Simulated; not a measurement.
# CoGe: magnetic states

One table from this session's results is given with a row withheld; the runs are named, their logs left out.

Computed with an electronic-structure code (DFT PBE, scalar-relativistic, plane waves, PAW, unless a step's input says otherwise).

1 further run of the same task is left out (set aside as unsound or not needed).

### Starting point

The structure is trigonal, space group R-3m (No. 166). The conventional cell has a = 2.834 Å, b = 2.834 Å, c = 11.058 Å, α = 90.00°, β = 90.00°, γ = 120.00°. Around Co (site symmetry -3m) lie 6 Ge at 2.46 Å. Ge (site symmetry -3m) has 6 Co at 2.46 Å as nearest neighbours.

As a file:

```cif
data_structure
_symmetry_space_group_name_H-M 'P 1'
_symmetry_Int_Tables_number 1
_cell_length_a 4.0328
_cell_length_b 4.0328
_cell_length_c 4.0328
_cell_angle_alpha 41.149
_cell_angle_beta 41.149
_cell_angle_gamma 41.149
_cell_volume 25.65
loop_
_atom_site_label
_atom_site_type_symbol
_atom_site_fract_x
_atom_site_fract_y
_atom_site_fract_z
_atom_site_occupancy
Co1 Co 0.00000 0.00000 0.00000 1
Ge1 Ge 0.50000 0.50000 0.50000 1
```

It is the result of an earlier relaxation at this level (volume 12.82 Å³/atom; gap on the mesh: none (metal), site moments up to 0.3 μB).

This is a hypothetical structure, made by putting the elements on a prototype's sites.

The first run:

input.yaml reads:

```yaml
crystal:
  lattice:
    - [1.4599583017, 1.4599583017, 3.4642153919]
    - [1.4599583017, 3.4642153919, 1.4599583017]
    - [3.4642153919, 1.4599583017, 1.4599583017]
  atoms:
    - { symbol: Co, position: [0.0, 0.0, 0.0] }
    - { symbol: Ge, position: [0.5, 0.5, 0.5] }
basis:
  ecutwfc: 420
kpoints:
  mp_grid: { grid: [18, 18, 18] }
hamiltonian:
  xc: pbe
scf:
  occupations: { method: gaussian, width: 0.1 }
  lower_state_search: "off"
output:
  forces: true
  stress: true
  eigenvalues: true
```

On the command line:

```sh
$ dft run input.yaml --threads 1 --pin off --max-ram 2560MiB --backend cpu --events-out ev --progress --plain --runs-dir out
```

Steps of the session up to this table: Magnetic start: no spin polarisation; Start: ferromagnetic; Magnetic start: large parallel starting moments; Magnetic start: antiferromagnetic, doubled cell, propagation vector (0, 0, 1/2); Start: antiferromagnetic, doubled cell, propagation vector (0, 1/2, 1/2); Magnetic start: antiferromagnetic, doubled cell, propagation vector (1/2, 1/2, 1/2); Start: small parallel starting moments.

One table of the session follows, with a row left open; its other results are not shown here.

It belongs to the step «The magnetic starts in order of energy». 

| start | energy above the lowest (meV/atom) | pressure (GPa) |
| --- | --- | --- |
| ferromagnetic | 0.00 | 0.0 |
| large parallel starting moments | 0.00 | 0.0 |
| small parallel starting moments | 0.00 | 0.0 |
| antiferromagnetic, doubled cell, propagation vector (0, 1/2, 1/2) | 0.64 | 0.0 |
| antiferromagnetic, doubled cell, propagation vector (1/2, 1/2, 1/2) | ? | ? |
| antiferromagnetic, doubled cell, propagation vector (0, 0, 1/2) | 1.37 | -0.2 |
| no spin | 1.50 | -0.2 |

Q: Estimate the row for antiferromagnetic, doubled cell, propagation vector (1/2, 1/2, 1/2) from the others.

**Answer.** energy above the lowest (meV/atom): 0.71; pressure (GPa): -0.1. In the column «energy above the lowest (meV/atom)» it lies between antiferromagnetic, doubled cell, propagation vector (0, 1/2, 1/2) (0.64) and antiferromagnetic, doubled cell, propagation vector (0, 0, 1/2) (1.37).

To keep in mind: Only these starts were tried, so a lower state is not ruled out. Warnings in the runs' records: seeded moment not kept.

Wall-clock times, where recorded: PBE single point (7 runs, 2 to 4 atoms), 19 s to 4 min each; PBE cell relaxation (2 atoms), 12 min. They ran on one thread of Arm Neoverse V1. Each time covers all that its run computed. The hosts were shared with other jobs. The program was a development build.
